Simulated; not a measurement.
# CdO: what the smearing changes

How much do the results for CdO depend on the smearing?

Program: an electronic-structure code. Level of theory: DFT, PBE, all-electron LAPW, scalar-relativistic. These are calculated values, not measurements.

1 further run of the same task is left out (set aside as unsound or not needed).

### 1 The structure to begin with

It takes space group Pm-3m (No. 221, cubic). The conventional cell has a = 2.933 Å, b = 2.933 Å, c = 2.933 Å, α = 90.00°, β = 90.00°, γ = 90.00°. Cd (site symmetry m-3m) has 8 O at 2.54 Å as nearest neighbours. O (site symmetry m-3m) has 8 Cd at 2.54 Å as nearest neighbours.

Coordinates:

```
Cd O
1.0
     2.93253    0.00000    0.00000
     0.00000    2.93253    0.00000
     0.00000    0.00000    2.93253
Cd O
1 1
Direct
  0.00000 0.00000 0.00000
  0.50000 0.50000 0.50000
```

The structure (CsCl type) was typed from a prototype and relaxed by PAW; whether it is the ground state wasn't tested.

Atoms are numbered in the order of the input: Cd1, O2.

### 2 With Methfessel–Paxton smearing of 0.2 eV

File input.yaml:

```yaml
crystal:
  lattice:
    - [2.9325338615, 0.0, 0.0]
    - [0.0, 2.9325338615, 0.0]
    - [0.0, 0.0, 2.9325338615]
  atoms:
    - { symbol: Cd, position: [0.0, 0.0, 0.0] }
    - { symbol: O, position: [0.5, 0.5, 0.5] }
kpoints:
  mp_grid: { grid: [13, 13, 13] }
scf:
  occupations: { method: methfessel_paxton, width: 0.2 }
hamiltonian:
  xc: pbe
  pseudopotentials: { kind: all_electron, lapw: { basis_error: 0.00025 } }
output:
  forces: true
  stress: true
  eigenvalues: true
```

Run with:

```sh
$ dft run input.yaml --threads 1 --pin off --max-ram 2048MiB --backend cpu --events-out ev --progress --plain --runs-dir out
```

The log of the run, cut to the lines that bear on the results:

```text
LAPW: plane waves up to 8.864 Å⁻¹, error target 2.5e-4 eV per atom; small_component_spin mean_spin; O in spheres of 1.142 Å, 6 of its electrons in bands, Dirac shells []; Cd in spheres of 1.397 Å, 30 of its electrons in bands, Dirac shells []
[...]
Pseudopotentials: kind: all_electron
Pseudopotential: Cd, LAPW, valence charge 30, Koelling and Harmon's equation, gaussian nucleus
Pseudopotential: O, LAPW, valence charge 6, Koelling and Harmon's equation, gaussian nucleus
Functional definition: PBE
[...]
Crystal: 2 atoms, lattice volume = 25.219 Å³
Basis set: ecut = 299.32680107826025 eV, 305 PW (Γ), exchange–correlation at level 2
Bands: 22, of which v1, the nominal top of the filled ones, is band 18 counted from 1 (17 counted from 0)
Symmetry: 48 space group operations
Space group: Pm-3m (ITA 221), of the structure as read, at distance tolerance 2.9e-5 Å
k-points: 84 of 2197
[...]
SCF iter   1: F=—  HF=-154284.606441 eV  |F-HF|=—  |Δ(HF+E_count)|=         —  Δρ=9.28e-2  dr2=3.34e0  ethr=9.29e-3  ⟨swp⟩=2.0  Hψ=10997  notcnv=0
[...]
the basis was enlarged: its passes take 421.8 KiB over the memory plan, 1 of 1 planned eigensolver slots
[...]
SCF iter   7: F=-154282.575283 eV  HF=-154282.575283 eV  |F-HF|=1.42e-8  |Δ(HF+E_count)|=   3.88e-6  S|Δr|=    0.00e0  Δρ=1.22e-5  dr2=3.02e-8  ethr=7.32e-9  ⟨swp⟩=3.0  Hψ=5543  notcnv=0
[...]
SCF converged after 7 iterations
Stability not checked: this state was not tested for a lower state beside it, because cold or Methfessel-Paxton smearing, or corrected tetrahedra, fill the levels in a way that the test cannot read (fill_not_monotonic; see scf.lower_state_search)
Free energy (F): -154282.575283 eV
[...]
E sigma→0 (E₀):  -154282.576731 eV
Entropy (-TS):   0.005794 eV (2.897 meV/atom)
Fermi energy:    14.343584 eV
[...]
--- Forces (eV/Å), atoms counted from 1 ---
  atom   1  Cd    -0.00000000     0.00000000     0.00000000
  atom   2  O      0.00000000     0.00000000     0.00000000
[...]
--- Stress (GPa, compression-positive) ---
       -0.097024       0.000000      -0.000000
        0.000000      -0.097024       0.000000
       -0.000000       0.000000      -0.097024
  P = ⅓ Tr σ = -0.0970 GPa (-0.970 kbar)
--- Band table (eV; the first three rows and the last of 84) ---
  k-point 0: bands = ["-374.2221", "-374.2221", "-374.2130", "-374.2130", "-374.2130", "-86.8849", "-47.9464", "-47.9464", "-47.9464", "-2.8113", "6.1420", "6.1420", "7.6780", "7.6780", "7.6780", "12.7728", "13.3153", "13.3153", "13.3153", "28.4410", "28.4410", "30.0701"]
[...]
```

Run time: 18 s. Hardware: 1 thread of Arm Neoverse V1, shared host; peak memory 0.42 GiB.

Result: pressure -0.10 GPa; no gap.

### 3 With Fermi–Dirac smearing of 0.15 eV

input.yaml: that of step 2 with these lines changed.

```diff
@@ -11,3 +11,3 @@
 scf:
-  occupations: { method: methfessel_paxton, width: 0.2 }
+  occupations: { method: fermi_dirac, width: 0.15 }
 hamiltonian:
```

Run with:

```sh
$ dft run input.yaml --threads 1 --pin off --max-ram 2048MiB --backend cpu --events-out ev --progress --plain --runs-dir out
```

The log of the run, cut to the lines that bear on the results:

```text
LAPW: plane waves up to 8.864 Å⁻¹, error target 2.5e-4 eV per atom; small_component_spin mean_spin; O in spheres of 1.142 Å, 6 of its electrons in bands, Dirac shells []; Cd in spheres of 1.397 Å, 30 of its electrons in bands, Dirac shells []
[...]
[... 4 set-up lines as earlier in the session ...]
[...]
Crystal: 2 atoms, lattice volume = 25.219 Å³
Basis set: ecut = 299.32680107826025 eV, 305 PW (Γ), exchange–correlation at level 2
Bands: 22, of which v1, the nominal top of the filled ones, is band 18 counted from 1 (17 counted from 0)
[... 2 set-up lines as earlier in the session ...]
k-points: 84 of 2197
[...]
the basis was enlarged: its passes take 421.8 KiB over the memory plan, 1 of 1 planned eigensolver slots
[...]
SCF iter   7: F=-154282.585828 eV  HF=-154282.585828 eV  |F-HF|=3.70e-9  |Δ(HF+E_count)|=   4.03e-6  Δρ=1.12e-5  dr2=2.03e-8  ethr=8.94e-9  ⟨swp⟩=2.9  Hψ=5515  notcnv=0
[...]
SCF converged after 7 iterations
Free energy (F): -154282.585828 eV
[...]
E sigma→0 (E₀):  -154282.577512 eV
Entropy (-TS):   -0.016631 eV (-8.316 meV/atom)
Fermi energy:    14.706063 eV
[...]
--- Forces (eV/Å), atoms counted from 1 ---
  atom   1  Cd    -0.00000000     0.00000000     0.00000000
  atom   2  O     -0.00000000     0.00000000     0.00000000
[...]
--- Stress (GPa, compression-positive) ---
        0.147180       0.000000       0.000000
        0.000000       0.147180       0.000000
        0.000000       0.000000       0.147180
  P = ⅓ Tr σ = 0.1472 GPa (1.472 kbar)
--- Band table (eV; the first three rows and the last of 84) ---
[... band rows left out ...]
[...]
```

It took 18 s on 1 thread of Arm Neoverse V1, shared host; peak memory 0.42 GiB.

Read from it: pressure 0.15 GPa; no gap.

### 4 With Gaussian smearing of 0.2 eV

input.yaml: that of step 3 with these lines changed.

```diff
@@ -11,3 +11,3 @@
 scf:
-  occupations: { method: fermi_dirac, width: 0.15 }
+  occupations: { method: gaussian, width: 0.2 }
 hamiltonian:
```

Run with:

```sh
$ dft run input.yaml --threads 1 --pin off --max-ram 2048MiB --backend cpu --events-out ev --progress --plain --runs-dir out
```

The log of the run, cut to the lines that bear on the results:

```text
LAPW: plane waves up to 8.864 Å⁻¹, error target 2.5e-4 eV per atom; small_component_spin mean_spin; O in spheres of 1.142 Å, 6 of its electrons in bands, Dirac shells []; Cd in spheres of 1.397 Å, 30 of its electrons in bands, Dirac shells []
[...]
[... 4 set-up lines as earlier in the session ...]
[...]
Crystal: 2 atoms, lattice volume = 25.219 Å³
Basis set: ecut = 299.32680107826025 eV, 305 PW (Γ), exchange–correlation at level 2
Bands: 22, of which v1, the nominal top of the filled ones, is band 18 counted from 1 (17 counted from 0)
[... 2 set-up lines as earlier in the session ...]
k-points: 84 of 2197
[...]
the basis was enlarged: its passes take 421.8 KiB over the memory plan, 1 of 1 planned eigensolver slots
[...]
SCF iter   7: F=-154282.579280 eV  HF=-154282.579280 eV  |F-HF|=5.09e-9  |Δ(HF+E_count)|=   3.97e-6  Δρ=1.17e-5  dr2=2.55e-8  ethr=7.91e-9  ⟨swp⟩=2.9  Hψ=5521  notcnv=0
[...]
SCF converged after 7 iterations
Free energy (F): -154282.579280 eV
[...]
E sigma→0 (E₀):  -154282.577288 eV
Entropy (-TS):   -0.003983 eV (-1.991 meV/atom)
Fermi energy:    14.476918 eV
[...]
--- Forces (eV/Å), atoms counted from 1 ---
  atom   1  Cd     0.00000000     0.00000000     0.00000000
  atom   2  O      0.00000000     0.00000000     0.00000000
[...]
--- Stress (GPa, compression-positive) ---
        0.021707       0.000000      -0.000000
        0.000000       0.021707       0.000000
       -0.000000       0.000000       0.021707
  P = ⅓ Tr σ = 0.0217 GPa (0.217 kbar)
--- Band table (eV; the first three rows and the last of 84) ---
[... band rows left out ...]
[...]
```

It took 19 s on 1 thread of Arm Neoverse V1, shared host; peak memory 0.42 GiB.

Read from it: pressure 0.02 GPa; no gap.

### 5 With Fermi–Dirac smearing of 0.01 eV

input.yaml: that of step 4 with these lines changed.

```diff
@@ -11,3 +11,3 @@
 scf:
-  occupations: { method: gaussian, width: 0.2 }
+  occupations: { method: fermi_dirac, width: 0.01 }
 hamiltonian:
```

Run with:

```sh
$ dft run input.yaml --threads 1 --pin off --max-ram 2048MiB --backend cpu --events-out ev --progress --plain --runs-dir out
```

The log of the run, cut to the lines that bear on the results:

```text
LAPW: plane waves up to 8.864 Å⁻¹, error target 2.5e-4 eV per atom; small_component_spin mean_spin; O in spheres of 1.142 Å, 6 of its electrons in bands, Dirac shells []; Cd in spheres of 1.397 Å, 30 of its electrons in bands, Dirac shells []
[...]
[... 4 set-up lines as earlier in the session ...]
[...]
Crystal: 2 atoms, lattice volume = 25.219 Å³
Basis set: ecut = 299.32680107826025 eV, 305 PW (Γ), exchange–correlation at level 2
Bands: 22, of which v1, the nominal top of the filled ones, is band 18 counted from 1 (17 counted from 0)
[... 2 set-up lines as earlier in the session ...]
k-points: 84 of 2197
[...]
the basis was enlarged: its passes take 421.8 KiB over the memory plan, 1 of 1 planned eigensolver slots
[...]
SCF iter   7: F=-154282.577203 eV  HF=-154282.577203 eV  |F-HF|=4.05e-9  |Δ(HF+E_count)|=   3.89e-6  Δρ=1.17e-5  dr2=2.53e-8  ethr=7.22e-9  ⟨swp⟩=3.0  Hψ=5535  notcnv=0
[...]
SCF converged after 7 iterations
Free energy (F): -154282.577203 eV
[...]
E sigma→0 (E₀):  -154282.577130 eV
Entropy (-TS):   -0.000146 eV (-0.073 meV/atom)
Fermi energy:    14.338230 eV
[...]
--- Forces (eV/Å), atoms counted from 1 ---
  atom   1  Cd    -0.00000000     0.00000000     0.00000000
  atom   2  O     -0.00000000     0.00000000     0.00000000
[...]
--- Stress (GPa, compression-positive) ---
       -0.039189       0.000000       0.000000
        0.000000      -0.039189       0.000000
        0.000000       0.000000      -0.039189
  P = ⅓ Tr σ = -0.0392 GPa (-0.392 kbar)
--- Band table (eV; the first three rows and the last of 84) ---
[... band rows left out ...]
[...]
```

Run time: 18 s. Hardware: 1 thread of Arm Neoverse V1, shared host; peak memory 0.42 GiB.

This run gives: pressure -0.04 GPa; no gap.

### 6 With tetrahedron filling

input.yaml: that of step 5 with these lines changed.

```diff
@@ -11,3 +11,3 @@
 scf:
-  occupations: { method: fermi_dirac, width: 0.01 }
+  occupations: { method: tetrahedron }
 hamiltonian:
```

Run with:

```sh
$ dft run input.yaml --threads 1 --pin off --max-ram 2048MiB --backend cpu --events-out ev --progress --plain --runs-dir out
```

The log of the run, cut to the lines that bear on the results:

```text
Warning: output.forces, output.stress, relax.cell or npt_langevin: where a Kohn–Sham band that disperses or a degenerate level is filled in part under the method tetrahedron, the forces or the stress that this run publishes need not agree with its energy (scf.occupations.method in the [...]
LAPW: plane waves up to 8.864 Å⁻¹, error target 2.5e-4 eV per atom; small_component_spin mean_spin; O in spheres of 1.142 Å, 6 of its electrons in bands, Dirac shells []; Cd in spheres of 1.397 Å, 30 of its electrons in bands, Dirac shells []
[...]
[... 4 set-up lines as earlier in the session ...]
[...]
davidson cushion auto → on  (no smearing: the cushion is to keep the highest requested band from converging to the state above it; pin scf.eigensolver.cushion to override)
Crystal: 2 atoms, lattice volume = 25.219 Å³
[...]
the basis was enlarged: its passes take 421.8 KiB over the memory plan, 1 of 1 planned eigensolver slots
[...]
SCF iter   7: F=-154282.576982 eV  HF=-154282.576982 eV  |F-HF|=1.30e-8  |Δ(HF+E_count)|=   3.68e-6  Δρ=1.22e-5  dr2=3.00e-8  ethr=7.08e-9  ⟨swp⟩=3.0  Hψ=6202  notcnv=0
[...]
SCF converged after 7 iterations
Stability not checked: this state was not tested for a lower state beside it, because cold or Methfessel-Paxton smearing, or corrected tetrahedra, fill the levels in a way that the test cannot read (fill_not_monotonic; see scf.lower_state_search)
Free energy (F): -154282.576982 eV
[...]
E sigma→0 (E₀):  -154282.576982 eV
Entropy (-TS):   -0.000044 eV (-0.022 meV/atom)
Fermi energy:    14.317509 eV
[...]
--- Forces (eV/Å), atoms counted from 1 ---
  atom   1  Cd     0.00000000     0.00000000     0.00000000
  atom   2  O     -0.00000000     0.00000000     0.00000000
[...]
--- Stress (GPa, compression-positive) ---
       -0.049435       0.000000      -0.000000
        0.000000      -0.049435       0.000000
       -0.000000       0.000000      -0.049435
  P = ⅓ Tr σ = -0.0494 GPa (-0.494 kbar)
--- Band table (eV; the first three rows and the last of 84) ---
[... band rows left out ...]
[...]
```

Run time: 16 s. Hardware: 1 thread of Arm Neoverse V1, shared host; peak memory 0.42 GiB.

### 7 All runs together

```
                            smearing  energy from the first row (meV/atom)  SCF cycles, all passes  time
Methfessel–Paxton smearing of 0.2 eV                                  0.00                       7  18 s
     Fermi–Dirac smearing of 0.15 eV                                 -0.39                       7  18 s
         Gaussian smearing of 0.2 eV                                 -0.28                       7  19 s
     Fermi–Dirac smearing of 0.01 eV                                 -0.20                       7  18 s
                 tetrahedron filling                                 -0.13                       7  16 s
```

Energies are those extrapolated to zero smearing.

### 8 Results

```
                                                                            quantity                                            value
largest change of energy from «Methfessel–Paxton smearing of 0.2 eV» (zero smearing)  -0.4 meV/atom (Fermi–Dirac smearing of 0.15 eV)
                                                  pressure, lowest to highest (LAPW)                                -0.10 to 0.15 GPa
```

Across the runs the energy spans 0.4 meV/atom. The pressure spans 0.24 GPa (LAPW, the tetrahedron run left out, since its derivatives are unreliable).
